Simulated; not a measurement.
Input and output of a field-response calculation (clamped ions) on a 6-atom cell of ZrTiO4 built on the anatase structure (relaxed group I-4m2) (a plane-wave code, r2SCAN). The cell was relaxed beforehand with r2SCAN.

```yaml
crystal:
  lattice:
    - [-1.9477157916, 1.9477157916, 5.0857033498]
    - [1.9477157916, -1.9477157916, 5.0857033498]
    - [1.9477157916, 1.9477157916, -5.0857033498]
  atoms:
    - { symbol: Ti, position: [0.0, 0.0, 0.0] }
    - { symbol: Zr, position: [0.75, 0.25, 0.5] }
    - { symbol: O, position: [0.9640387757, 0.4640387757, 0.5] }
    - { symbol: O, position: [0.1934728594, 0.1934728594, 0.0] }
    - { symbol: O, position: [0.5359612243, 0.0359612243, 0.5] }
    - { symbol: O, position: [0.8065271406, 0.8065271406, 0.0] }
kpoints:
  mp_grid: { grid: [8, 8, 8] }
hamiltonian:
  xc: r2scan
scf:
  occupations: { method: fixed }
dielectric: {}
```

The output follows, shortened, with numbered blanks.
```
Pseudopotential: Ti, paw, valence charge 12, recommended cutoff 500 eV (meta_gga)
Pseudopotential: Zr, paw, valence charge 12, recommended cutoff 500 eV (meta_gga)
Pseudopotential: O, paw, valence charge 6, recommended cutoff 500 eV (meta_gga)
Functional definition: r2SCAN
Crystal: 6 atoms, lattice volume = 77.172 Å³
[1]
Bands: 30, of which v1, the nominal top of the filled ones, is band 24 counted from 1 (23 counted from 0)
Symmetry: 8 space group operations
[2]
SCF 1 converged in 11 iterations: F = -8984.223640 eV  dr2 = 3.64e-12
SCF converged after 11 iterations
Free energy (F): -8984.223640 eV
Fermi energy:    7.084105 eV
  ε∞ (high-frequency dielectric tensor):
[3]
  Born effective charges Z* (e; rows j = field, columns β = displacement):
    site 0:
[4]
    site 1:
[5]
    site 2:
[6]
    site 3:
[7]
    site 4:
[8]
    site 5:
[9]
```

Q: What stood in the gaps? They hold the Born charges, ε∞ (with the ionic part, where printed), the count of irreducible k points, cutoff and plane waves at Γ.

A:
```
[1]
Basis set: ecut = 500 eV, 1971 PW (Γ)
[2]
k-points: 150 of 512 (irreducible under 2 space group operations, time reversal used)
[3]
        5.272385     0.000000     0.000000
        0.000000     5.272385     0.000000
        0.000000     0.000000     4.696705
[4]
         6.76739    0.00000    0.00000
         0.00000    6.76739    0.00000
         0.00000    0.00000    5.34516
[5]
         5.25145    0.00000    0.00000
         0.00000    5.25145    0.00000
         0.00000    0.00000    5.34035
[6]
        -5.45728    0.00000    0.00000
         0.00000   -1.20151    0.00000
         0.00000    0.00000   -2.39055
[7]
        -1.01833    0.00000    0.00000
         0.00000   -4.34173    0.00000
         0.00000    0.00000   -2.95221
[8]
        -1.20151    0.00000    0.00000
         0.00000   -5.45728    0.00000
         0.00000    0.00000   -2.39055
[9]
        -4.34173    0.00000    0.00000
         0.00000   -1.01833    0.00000
         0.00000    0.00000   -2.95221
```

Run as `dft run input.yaml --threads 4 --pin off --max-ram 6451MiB --backend cpu --events-out ev --progress --plain --runs-dir out`.

Q: It ran on 4 threads of Arm Neoverse V2, on a shared host. About how long did it take, and what peak of host memory did it reach?

A: About 3.4 min, with a peak of 2.8 GiB.

The calculation is spin-unpolarised, and the structure need not be a phase that has been made.
